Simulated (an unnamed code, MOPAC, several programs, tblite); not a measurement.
Energy against volume for ZnCdS2 as one 4-atom ordering (R3m) on the zincblende lattice, at fixed shape and fractional coordinates, computed by several methods (PBE and r2SCAN, where shown, with plane waves in the unnamed code); the cell shown is that of r2SCAN. With free coordinates or axes held, a curve is too stiff, and on another method's shape its minimum isn't the method's own volume. Space group R3m (No. 160), trigonal; conventional cell a = 3.967 Å, c = 19.698 Å, 22.37 Å³ an atom. Zn is surrounded by 4 S at 2.32–2.40 Å; Cd is surrounded by 4 S at 2.50–2.53 Å; S is surrounded by 3 Zn at 2.40 Å and 1 Cd at 2.53 Å; S is surrounded by 1 Zn at 2.32 Å and 3 Cd at 2.50 Å. Simulation only: spin-unpolarised, and no claim that this is the phase found in nature. Energies count from each curve's lowest point; fits are third-order Birch-Murnaghan.

```cif
data_structure
_symmetry_space_group_name_H-M 'P 1'
_symmetry_Int_Tables_number 1
_cell_length_a 6.9539
_cell_length_b 6.9539
_cell_length_c 6.9539
_cell_angle_alpha 33.147
_cell_angle_beta 33.147
_cell_angle_gamma 33.147
_cell_volume 89.49
loop_
_atom_site_label
_atom_site_type_symbol
_atom_site_fract_x
_atom_site_fract_y
_atom_site_fract_z
_atom_site_occupancy
Zn1 Zn 0.00021 0.00021 0.00021 1
Cd1 Cd 0.49800 0.49800 0.49800 1
S1 S 0.36944 0.36944 0.36944 1
S2 S 0.88235 0.88235 0.88235 1
```

light PBE (260 eV and a coarse mesh), on the shape of the cell shown:

| V (Å³/atom) | E (meV/atom) |
| --- | --- |
| 20.583 | 65.01 |
| 21.478 | 21.56 |
| 22.373 | 10.60 |
| 23.268 | 2.34 |
| 24.163 | 0.00 |
| 25.058 | 22.31 |

The points scatter about the fit by more than 0.3 meV an atom, since at so low a cutoff the number of plane waves jumps with the volume, so no fit is quoted.

Q: GFN1-xTB (tblite), on the shape of the cell shown, as a cluster of 108 atoms at the zone centre, gives
```csv
V (Å³/atom),E (meV/atom)
19.688,219.54
21.031,105.58
22.373,38.79
23.715,6.52
25.058,0.00
```
This method gives a far smaller gap than DFT, or none.
What equilibrium volume and bulk modulus follow?

A: V₀ = 24.79 Å³ an atom and B₀ = 44 GPa. The lowest point lies at an end of the range, so the fit is barely bracketed.

PBE, on the shape of its own relaxed cell:
```csv
V (Å³/atom),E (meV/atom)
21.623,17.60
22.313,4.16
23.003,0.00
23.693,3.69
24.383,14.03
```
V₀ = 23.00 Å³ an atom and B₀ = 61 GPa.

PM7 (MOPAC), on the shape of the cell shown, as a cluster of 108 atoms at the zone centre:
```tsv
V (Å³/atom)	E (meV/atom)
19.688	181.79
21.031	50.77
22.373	0.00
23.715	11.00
25.058	66.97
```
V₀ = 22.77 Å³ an atom and B₀ = 112 GPa.

Q: GFN2-xTB (tblite), on the shape of the cell shown, as a cluster of 108 atoms at the zone centre, gives
```csv
V (Å³/atom),E (meV/atom)
19.688,124.60
21.031,51.37
22.373,12.79
23.715,0.00
25.058,3.90
```
This method gives a far smaller gap than DFT, or none.
What equilibrium volume and bulk modulus follow?

A: V₀ = 24.00 Å³ an atom and B₀ = 34 GPa.

The runs are scalar-relativistic, without spin-orbit coupling.

Wall time of the runs, where recorded: PBE single point in the unnamed code (11 runs, 4 atoms), 0.82 to 3 s each on 2 threads. They ran on Arm Neoverse V2. Each time covers all that its run computed. The hosts were shared, and the unnamed code was a development build.
